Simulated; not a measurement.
# CoGe2: what a guessed cell relaxes into, part 2 of 2

Where does this trial cell of CoGe2 go when cell and atoms are let free?

DFT PBE, scalar-relativistic, plane waves, PAW. The steps go on from the part before.

### Step 4. Final relaxation

The end of the coarse run is made exact in the group found at a tolerance of 0.06 Å and reduced to its primitive cell.

Input file input.yaml:

```yaml
crystal:
  lattice:
    - [4.5309739841, 0.0, 0.0]
    - [-2.265486992, 3.9239385741, 0.0]
    - [0.0, 0.0, 2.6266377681]
  atoms:
    - { symbol: Co, position: [0.0, 0.0, 0.0], spin: 1.69 }
    - { symbol: Ge, position: [0.3333333333, 0.6666666667, 0.5] }
    - { symbol: Ge, position: [0.6666666667, 0.3333333333, 0.5] }
basis:
  ecutwfc: 420
kpoints:
  mp_grid: { grid: [12, 12, 18] }
hamiltonian:
  xc: pbe
scf:
  occupations: { method: gaussian, width: 0.1 }
output:
  forces: true
  stress: true
  eigenvalues: true
  populations: true
magnetization:
  spin_polarized: true
relax:
  adjacent_minimum: "off"
  f_tol: 0.01
  max_steps: 80
  cell: { stress_tol: 0.05 }
```

The run is started by

```sh
$ dft run input.yaml --threads 1 --pin off --max-ram 2560MiB --backend cpu --events-out ev --progress --plain --runs-dir out
```

The program printed:

```text
Warning: RAYON_NUM_THREADS=1 ignored (pool sized by the plan → 1); use --threads N
Engine: dft, x86_64-unknown-linux-gnu
Pseudopotentials: kind: paw
Pseudopotential: Co, paw, valence charge 17, recommended cutoff 420 eV (normal), Co.paw
Pseudopotential: Ge, paw, valence charge 14, recommended cutoff 420 eV (normal), Ge.paw
Functional definition: PBE
  parameter kappa = 0.804
  parameter beta = 0.06672455060314922
  exchange = pbe_x(kappa = kappa, mu = beta*pi^2/3)
  correlation = pbe_c(beta = beta)
Crystal: 3 atoms, lattice volume = 46.700 Å³
Basis set: ecut = 420 eV, 927 PW (Γ), exchange–correlation on 64×64×36 points (8 copies of the dense FFT grid, shifted against one another)
Bands: 29, of which v1, the nominal top of the filled ones, is band 23 counted from 1 (22 counted from 0)
Symmetry: 24 space group operations
Space group: P6/mmm (ITA 191), of the structure as read, at distance tolerance 3.6e-5 Å
Magnetic group: BNS 191.233 (UNI 1463), of the structure as read, at distance tolerance 3.6e-5 Å
k-points: 190 of 2592
Non-local potential: Co, projectors of the file, l = 0: 3, l = 1: 2, l = 2: 3, l = 3: 1
Non-local potential: Ge, projectors of the file, l = 0: 2, l = 1: 2, l = 2: 3, l = 3: 1
PAW form: soft (Blöchl's): semilocal exchange-correlation on the pseudo side does not see the compensation charge
PAW one-centre angular grid: Co, 590 points (default); XC on 64 Gauss nodes
PAW one-centre angular grid: Ge, 590 points (default); XC on 64 Gauss nodes
Initial density: superposition of atomic densities (chi_scale 0.1, normalization cell)
Starting moments: Σ|m| = 1.69 μB on 1 of 3 sites
Initial wavefunctions: pseudopotential atomic-orbital guess
Functional: x = pbe(κ = 0.804, μ = 0.2195149727645171), c = pbe(β = 0.06672455060314922)
iter 1 solved again at ethr=6.07e-4 eV; its pass at ethr=3.10e-3 eV (dr2=2.73e-1 eV) is discarded
SCF iter   1: F=—  HF=-13713.419804 eV  |F-HF|=—  |Δ(HF+E_count)|=         —  Δρ=2.07e-2 (↑2.07e-2 ↓1.71e-2)  dr2=2.73e-1  dr2_m=9.74e-2  M=1.741 μB ∫|m|=1.805 μB  β_m=0.30  ethr=6.07e-4  ⟨swp⟩=1.0  Hψ=52641  notcnv=0
Mixer restart at iter 1: flushing history
preconditioner: auto → none  [metal: Δε(μ)=0.003 eV  Ē_g=18.998 eV  σ=0.100 eV  W_gap=0.02  n_scr=8 (ndim 8)  ℏωp=33.1 eV  f_vac=0.000  D(μ)=3.44/eV (n_scr^D=32)  sad-step TF]
SCF iter   2: F=—  HF=-13714.018959 eV  |F-HF|=—  |Δ(HF+E_count)|=         —  Δρ=5.82e-2 (↑2.47e-2 ↓5.82e-2)  dr2=3.84e-1  dr2_m=7.05e-1  M=2.144 μB ∫|m|=2.248 μB  β_m=1.00  ethr=6.07e-4  ⟨swp⟩=2.0  Hψ=13831  notcnv=0
Mixer restart at iter 2: flushing history
SCF iter   3: F=—  HF=-13715.269028 eV  |F-HF|=—  |Δ(HF+E_count)|=    1.25e0  Δρ=1.91e-1 (↑3.43e-2 ↓1.91e-1)  dr2=1.89e1  dr2_m=2.80e0  M=0.936 μB ∫|m|=1.063 μB  β_m=0.30  ethr=1.11e-4  ⟨swp⟩=3.1  Hψ=28978  notcnv=0  defer=426
SCF iter   4: F=—  HF=-13716.151184 eV  |F-HF|=—  |Δ(HF+E_count)|=   8.82e-1  Δρ=1.07e-1 (↑7.78e-2 ↓1.07e-1)  dr2=1.21e1  dr2_m=1.04e-1  M=2.076 μB ∫|m|=2.233 μB  β_m=0.24  ethr=1.11e-4  ⟨swp⟩=4.0  Hψ=36500  notcnv=0  defer=506
SCF iter   5: F=—  HF=-13714.582640 eV  |F-HF|=—  |Δ(HF+E_count)|=    1.57e0  Δρ=1.41e-2 (↑9.87e-3 ↓1.41e-2)  dr2=2.40e-2  dr2_m=5.81e-2  M=1.704 μB ∫|m|=1.830 μB  β_m=0.31  ethr=1.11e-4  ⟨swp⟩=3.1  Hψ=28450  notcnv=0  defer=500
SCF iter   6: F=—  HF=-13714.610998 eV  |F-HF|=—  |Δ(HF+E_count)|=   2.84e-2  Δρ=1.55e-2 (↑6.60e-3 ↓1.55e-2)  dr2=4.59e-2  dr2_m=5.13e-2  M=1.657 μB ∫|m|=1.782 μB  β_m=0.39  ethr=5.33e-5  ⟨swp⟩=1.2  Hψ=14168  notcnv=0  defer=444
SCF iter   7: F=—  HF=-13714.646441 eV  |F-HF|=—  |Δ(HF+E_count)|=   3.54e-2  Δρ=6.16e-3 (↑3.86e-3 ↓6.16e-3)  dr2=3.23e-3  dr2_m=1.06e-2  M=1.633 μB ∫|m|=1.758 μB  β_m=0.46  ethr=5.33e-5  ⟨swp⟩=2.0  Hψ=15849  notcnv=0  defer=471
SCF iter   8: F=—  HF=-13714.647088 eV  |F-HF|=—  |Δ(HF+E_count)|=   6.48e-4  Δρ=3.99e-3 (↑2.74e-3 ↓3.99e-3)  dr2=1.02e-3  dr2_m=4.76e-3  M=1.631 μB ∫|m|=1.755 μB  β_m=0.73  ethr=7.19e-6  ⟨swp⟩=1.4  Hψ=13577  notcnv=0  defer=468
SCF iter   9: F=—  HF=-13714.647033 eV  |F-HF|=—  |Δ(HF+E_count)|=   5.53e-5  Δρ=1.47e-3 (↑1.10e-3 ↓1.47e-3)  dr2=9.15e-5  dr2_m=6.83e-4  M=1.629 μB ∫|m|=1.750 μB  β_m=0.86  ethr=2.26e-6  ⟨swp⟩=1.8  Hψ=12649  notcnv=0  defer=469
SCF iter  10: F=—  HF=-13714.647040 eV  |F-HF|=—  |Δ(HF+E_count)|=   7.03e-6  Δρ=7.55e-4 (↑4.11e-4 ↓7.55e-4)  dr2=4.76e-5  dr2_m=1.40e-4  M=1.628 μB ∫|m|=1.748 μB  β_m=0.93  ethr=2.03e-7  ⟨swp⟩=2.1  Hψ=13923  notcnv=0  defer=469
SCF iter  11: F=—  HF=-13714.647045 eV  |F-HF|=—  |Δ(HF+E_count)|=   4.69e-6  Δρ=2.99e-4 (↑1.10e-4 ↓2.99e-4)  dr2=2.00e-5  dr2_m=1.75e-5  M=1.627 μB ∫|m|=1.746 μB  β_m=0.92  ethr=1.06e-7  ⟨swp⟩=2.5  Hψ=18879  notcnv=0  defer=469
SCF iter  12: F=—  HF=-13714.647045 eV  |F-HF|=—  |Δ(HF+E_count)|=   1.51e-7  Δρ=2.76e-5 (↑2.01e-5 ↓2.76e-5)  dr2=7.02e-7  dr2_m=1.18e-8  M=1.627 μB ∫|m|=1.746 μB  β_m=0.91  ethr=4.44e-8  ⟨swp⟩=1.9  Hψ=12665  notcnv=0  defer=470
SCF iter  13: F=—  HF=-13714.647045 eV  |F-HF|=—  |Δ(HF+E_count)|=   5.18e-8  Δρ=6.17e-6 (↑3.07e-6 ↓6.17e-6)  dr2=2.42e-8  dr2_m=1.17e-9  M=1.627 μB ∫|m|=1.746 μB  β_m=0.80  ethr=1.56e-9  ⟨swp⟩=2.0  Hψ=17703  notcnv=0  defer=470
SCF iter  14: F=-13714.647045 eV  HF=-13714.647045 eV  |F-HF|=1.23e-9  |Δ(HF+E_count)|=   1.72e-9  Δρ=1.43e-6 (↑4.56e-7 ↓1.43e-6)  dr2=1.40e-9  dr2_m=1.77e-10  M=1.627 μB ∫|m|=1.746 μB  ethr=5.38e-11  ⟨swp⟩=6.7  Hψ=41691  notcnv=0
the search or the solves at the SCF's close seem to have found levels that the self-consistency loop had missed (the run counts 1). By its estimate they hold under 1e-12 electrons; where the run keeps them, the occupations were computed again with them
SCF 1 converged in 14 iterations: F = -13714.647045 eV  dr2 = 1.40e-9
relax step   1: F+E_penalty+E_count = -13714.64704484 eV  Δ(F+E_penalty+E_count) = +0.000e0 eV  max|allowed force component| = 4.934e-17 eV/Å  Δτ_max = 0.0000 Å  P = +0.293 GPa  Ω = 46.700 Å³  (14 SCF iters, dr2 threshold 1.00e-7 eV, accepted)
[... 16 lines left out ...]
relax step   2: F+E_penalty+E_count = -13714.65087438 eV  Δ(F+E_penalty+E_count) = -3.830e-3 eV  max|allowed force component| = 3.140e-16 eV/Å  Δτ_max = 0.0000 Å  P = -0.104 GPa  Ω = 46.932 Å³  energy of the carried Pulay correction = -9.185e-5 eV  (8 SCF iters, dr2 threshold 3.00e-7 eV, accepted)
[... 11 lines left out ...]
relax step   3: F+E_penalty+E_count = -13714.65154212 eV  Δ(F+E_penalty+E_count) = -6.677e-4 eV  max|allowed force component| = 2.932e-16 eV/Å  Δτ_max = 0.0000 Å  P = +0.105 GPa  Ω = 46.851 Å³  energy of the carried Pulay correction = -5.793e-5 eV  (7 SCF iters, dr2 threshold 3.00e-7 eV, accepted)
[... 11 lines left out ...]
relax step   4: F+E_penalty+E_count = -13714.65154194 eV  Δ(F+E_penalty+E_count) = +1.759e-7 eV  max|allowed force component| = 2.591e-16 eV/Å  Δτ_max = 0.0000 Å  P = -0.014 GPa  Ω = 46.909 Å³  energy of the carried Pulay correction = -8.135e-5 eV  (7 SCF iters, dr2 threshold 8.12e-8 eV, accepted)
[... 13 lines left out ...]
relax step   5: F+E_penalty+E_count = -13714.65163715 eV  Δ(F+E_penalty+E_count) = -9.520e-5 eV  max|allowed force component| = 2.097e-16 eV/Å  Δτ_max = 0.0000 Å  P = -0.012 GPa  Ω = 46.909 Å³  stress off target by 1.74e-2 GPa  SCF on the basis re-selected at this cell (its energy is not comparable with the rows above)  (9 SCF iters)
basis re-selected at this cell: Δ(F+E_penalty+E_count) = -9.520e-5 eV, ΔP = +0.001 GPa vs the last step (what re-selecting the basis moved, of the pressure what is left beyond the Pulay correction that the steps carried, after the strain that the cell walked since its last selection, with what the two solves' SCF thresholds leave and, on support functions, any second-order correction that the steps lacked; it is no measure of the basis error at this ecutwfc). This SCF's stress stands 1.74e-2 GPa from its target on what of the cell is left free (relax.cell.stress_tol is 5.00e-2 GPa) and its largest allowed force component is 2.10e-16 eV/Å (relax.f_tol is 1.00e-2 eV/Å): within both
SCF converged after 9 iterations
Magnetization: 1.6408 μB (23.3204 up, 21.6796 down)
Absolute magnetization: 1.7622 μB (∫|ρ↑−ρ↓|, with the PAW one-centre terms)
Spin contamination: 0.0683 ħ² per cell (⟨S²⟩ above its minimum at these occupations)
Per-site moments (μB) at R_I (Å): [(1.574670141313857, 1.0725615745819017), (0.0357763649581881, 1.0725615745819017), (0.035776364958188145, 1.0725615745819017)]
Free energy (F): -13714.651637 eV
Harris-Foulkes:  -13714.651637 eV  (|F-HF|=1.82e-12)
Internal energy: -13714.638684 eV  (E = F + TS)
E sigma→0 (E₀):  -13714.645161 eV
Entropy (-TS):   -0.012953 eV (-4.318 meV/atom)
Fermi energy:    13.557000 eV
--- Per-component energies (eV) ---
  E_band       = -490.313894
  E_kinetic    = 672.719298
  E_local      = -7371.043738  (includes V_loc(G=0)·N_el)
  E_nonlocal   = 1297.736438
  E_hartree    = 3179.396680
  E_xc         = -308.556398
  E_vxc        = -332.153474  (∫ρ·V_xc dr)
  E_paw        = -5556.495835  (= ΣΔE_a)
  E_vpaw       = -1116.366576  (= ΣTr[D̂ρ^β])
  E_aug_tail   = 0.000645  (compensation charges beyond the density's cutoff)
  E_ewald      = -5628.395773
  E_smearing   = -0.012953  (= −TS)
  E_closure    = 0.000000  (closes the sum)
  Σ components = -13714.651637   (vs F -13714.651637, Δ=0.00e0)
--- Forces (eV/Å), atoms counted from 1 ---
  atom   1  Co     0.00000000     0.00000000     0.00000000
  atom   2  Ge     0.00000000     0.00000000    -0.00000000
  atom   3  Ge     0.00000000    -0.00000000     0.00000000
  max |Σ_I F_I| component: 3.70e-17 eV/Å
--- Stress (GPa, compression-positive) ---
       -0.009589      -0.000000       0.000000
        0.000000      -0.009589       0.000000
        0.000000       0.000000      -0.017390
  P = ⅓ Tr σ = -0.0122 GPa (-0.122 kbar)
--- Band table (eV; the first three rows and the last of 380) ---
  k-point 0 ↑: bands = ["-82.1523", "-45.6464", "-45.3318", "-45.3318", "-11.4400", "-11.3437", "-11.2866", "-11.2866", "-11.2105", "-11.2105", "-11.1930", "-11.1930", "-11.1396", "-11.1396", "0.0751", "7.1679", "8.8470", "8.8470", "10.1939", "11.8507", "11.8507", "12.4087", "12.4087", "13.0928", "13.0928", "14.8212", "21.0715", "25.2213", "26.4480"]
[... 3 lines left out ...]
--- Relaxed structure (4 steps of the walk, 4 accepted, 1 SCFs on fresh bases) ---
  F+E_penalty+E_count = -13714.65163715 eV   max|allowed force component| = 2.097e-16 eV/Å   (the final SCF, on the basis selected at the relaxed cell)
  cell:  # Å, volume = 46.9088 Å³
    - [4.564178936690434, -2.9079159066143766e-11, -2.4232268346847905e-33]
    - [-2.2820894683200335, 3.9526949066063017, -1.0968201804532536e-33]
    - [-1.7325395410999308e-33, -1.5452379690891275e-33, 2.6001492717137014]
  atoms:
    - { symbol: Co, position: [-4.6673743931113975e-36, 2.7267528785231797e-35, 1.6179435615720873e-34] }
    - { symbol: Ge, position: [0.33333333333333326, 0.6666666666666666, 0.49999999999999994] }
    - { symbol: Ge, position: [0.6666666666666665, 0.33333333333333326, 0.49999999999999994] }
--- Löwdin populations: 3 sites ---
  site symbol       q [e]    m [muB]
     0     Co     16.4411     1.5558
     1     Ge     14.1801     0.0546
     2     Ge     14.1801     0.0546
  spilling = 0.004416 (of n_electrons = 45.000000)
```

It took 2.5 min on 1 thread of Intel Xeon at 2.70GHz, shared host; peak memory 0.69 GiB.

Step by step:

```csv
step,E - E(step 1) (eV/cell),largest force component (eV/Å),pressure (GPa),volume (Å³)
1,0.0000,0.0000,0.29,46.70
2,-0.0038,0.0000,-0.10,46.93
3,-0.0045,0.0000,0.10,46.85
4,-0.0045,0.0000,-0.01,46.91
5,-0.0046,0.0000,-0.01,46.91
```

Step 1 is the start. Step 5 repeats the geometry before it on a plane-wave basis chosen anew for that cell, so its energy need not be comparable with the rows above.

|  | before | after | change |
| --- | --- | --- | --- |
| a (Å) | 4.531 | 4.564 | +0.7 % |
| b (Å) | 4.531 | 4.564 | +0.7 % |
| c (Å) | 2.627 | 2.600 | -1.0 % |
| volume (Å³/atom) | 15.57 | 15.64 | +0.4 % |
| shortest distance (Å) | 2.616 | 2.600 | -0.6 % |
| space group (0.01 Å) | P6/mmm | P6/mmm | same |

The run keeps the 24 symmetry operations of the start, so it could not have lowered the symmetry.

Per atom:

| atom | moment in the atom's sphere (μB) | Löwdin electrons |
| --- | --- | --- |
| Co1 | 1.57 | 16.44 |
| Ge2 | 0.04 | 14.18 |
| Ge3 | 0.04 | 14.18 |

The Löwdin counts miss 0.20 of the 45 electrons, which the atomic orbitals do not span, so they are no charges.

### Step 5. Variant: ecutrho_ratio 12, mixing.algorithm msr1, mixing.beta 0.2

Input file input.yaml:

```yaml
crystal:
  lattice:
    - [4.5641789367, 0.0, 0.0]
    - [-2.2820894683, 3.9526949066, 0.0]
    - [0.0, 0.0, 2.6001492717]
  atoms:
    - { symbol: Co, position: [0.0, 0.0, 0.0], spin: 1.69 }
    - { symbol: Ge, position: [0.3333333333, 0.6666666667, 0.5] }
    - { symbol: Ge, position: [0.6666666667, 0.3333333333, 0.5] }
basis:
  ecutwfc: 420
  ecutrho_ratio: 12
kpoints:
  mp_grid: { grid: [12, 12, 18] }
hamiltonian:
  xc: pbe
scf:
  occupations: { method: gaussian, width: 0.1 }
  mixing: { algorithm: msr1, beta: 0.2 }
output:
  forces: true
  eigenvalues: true
  stress: true
magnetization:
  spin_polarized: true
```

The run is started by

```sh
$ dft run input.yaml --threads 1 --pin off --max-ram 2560MiB --backend cpu --events-out ev --progress --plain --runs-dir out
```

The program printed, cut to the lines that bear on the results:

```text
Warning: RAYON_NUM_THREADS=1 ignored (pool sized by the plan → 1); use --threads N
[...]
Pseudopotentials: kind: paw
Pseudopotential: Co, paw, valence charge 17, recommended cutoff 420 eV (normal), Co.paw
Pseudopotential: Ge, paw, valence charge 14, recommended cutoff 420 eV (normal), Ge.paw
Functional definition: PBE
[...]
Crystal: 3 atoms, lattice volume = 46.909 Å³
Basis set: ecut = 420 eV, 915 PW (Γ), exchange–correlation on 108×108×64 points (8 copies of the dense FFT grid, shifted against one another)
Bands: 29, of which v1, the nominal top of the filled ones, is band 23 counted from 1 (22 counted from 0)
Symmetry: 24 space group operations
Space group: P6/mmm (ITA 191), of the structure as read, at distance tolerance 3.6e-5 Å
Magnetic group: BNS 191.233 (UNI 1463), of the structure as read, at distance tolerance 3.6e-5 Å
k-points: 190 of 2592
[...]
Starting moments: Σ|m| = 1.69 μB on 1 of 3 sites
[...]
SCF converged after 14 iterations
Magnetization: 1.6408 μB (23.3204 up, 21.6796 down)
Absolute magnetization: 1.7625 μB (∫|ρ↑−ρ↓|, with the PAW one-centre terms)
Spin contamination: 0.0683 ħ² per cell (⟨S²⟩ above its minimum at these occupations)
Per-site moments (μB) at R_I (Å): [(1.574643487635684, 1.07256157457625), (0.03577603111618092, 1.07256157457625), (0.035776031116180815, 1.07256157457625)]
Free energy (F): -13714.651620 eV
[...]
E sigma→0 (E₀):  -13714.645143 eV
Entropy (-TS):   -0.012953 eV (-4.318 meV/atom)
Fermi energy:    13.556995 eV
[...]
--- Forces (eV/Å), atoms counted from 1 ---
  atom   1  Co    -0.00000000     0.00000000     0.00000000
  atom   2  Ge    -0.00000000    -0.00000000    -0.00000000
  atom   3  Ge     0.00000000     0.00000000     0.00000000
[...]
--- Stress (GPa, compression-positive) ---
       -0.009501      -0.000000       0.000000
       -0.000000      -0.009501       0.000000
        0.000000       0.000000      -0.017345
  P = ⅓ Tr σ = -0.0121 GPa (-0.121 kbar)
--- Band table (eV; the first three rows and the last of 380) ---
[...]
```

Run time: 39 s. Hardware: 1 thread of Intel Xeon at 2.70GHz, shared host; peak memory 0.78 GiB.

| run | ending | energy change | pressure (GPa) | gap (eV) | abs. moment (μB) | force (eV/Å) | cycles | time |
| --- | --- | --- | --- | --- | --- | --- | --- | --- |
| step 4 | converged | 0 | 0.0 | 0.00 | 1.76 | 0.00 | - | 2.5 min |
| variant | converged | 0.0 meV/atom | 0.0 | 0.00 | 1.76 | 0.00 | 14 | 39 s |

Changing the numerical grids and mixing hardly moves the energy: 0.0 meV/atom.

### Step 6. Results

This closing draws on all 2 parts. Changes of volume or cell count from the first structure of part 1.

```
                              quantity                                                                       value
symmetry at the end (tolerance 0.05 Å)                                                space group P6/mmm (No. 191)
                     conventional cell  a = 4.564 Å, b = 4.564 Å, c = 2.600 Å, α = 90.00°, β = 90.00°, γ = 120.00°
                                volume                                                               15.64 Å³/atom
              energy over the elements                                                               +0.49 eV/atom
                       gap on the mesh                                                                none (metal)
                          total moment                                                                1.64 μB/cell
```

In words: The space group P6/mmm (No. 191) is kept, and the volume per atom grows by 9.4 % from the first guess. The formation energy is positive, so the separate elements lie lower. No finished test with a distortion of lower symmetry is shown, so the end may be a saddle point. Other magnetic orders were not searched.
